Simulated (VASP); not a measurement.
**GaP: single point with PBE+D3(BJ)**

GaP, a slab with vacuum:

```
Ga P
1.0
     3.88626    0.00000    0.00000
    -1.94313    3.36560    0.00000
     0.00000    0.00000   28.00000
Ga P
1 1
Cartesian
  0.0000 2.2437 14.2290
  1.9431 1.1219 13.7710
```

The cell was built by a generator and needn't be a form met in nature.

```
Program                : VASP 6.6.1
Task                   : single point
Functional             : PBE
Dispersion             : D3(BJ)
Potentials or basis    : VASP PAW PBE potentials, release 64 (Ga_d, P)
Cutoff                 : 520 eV
k mesh                 : 6 × 6 × 1
Occupations            : gaussian, width 0.1 eV
Spin                   : no spin polarisation
Dipole correction      : yes
Further INCAR settings : ALGO = Normal; EDIFF = 1e-07; NBANDS = 16
```

```json
{"Largest force": "0.107 eV/Å", "Band gap on the k mesh": "1.83 eV, indirect (least direct gap 2.13 eV)", "Dispersion energy per atom": "-0.129 eV"}
```

Forces in eV/Å, atoms in the order of the input:
```
Ga   0.000  0.000 -0.107
P    0.000  0.000  0.107
```

Levels at points of the mesh, in eV from the valence-band top:
```
           k point  band 7  band 8  band 9  band 10  band 11  band 12
(0.00, 0.00, 0.00)   -2.32   -0.31   -0.31     1.83     3.68     4.97
(0.50, 0.00, 0.00)   -6.05   -1.76   -0.44     2.03     2.77     6.70
```

Wall time 56 s on 1 thread of Intel(R) Xeon(R) 6975P-C (Granite Rapids), on a shared host, peak memory 0.41 GiB.

As with any semilocal functional, this PBE gap is likely too small.
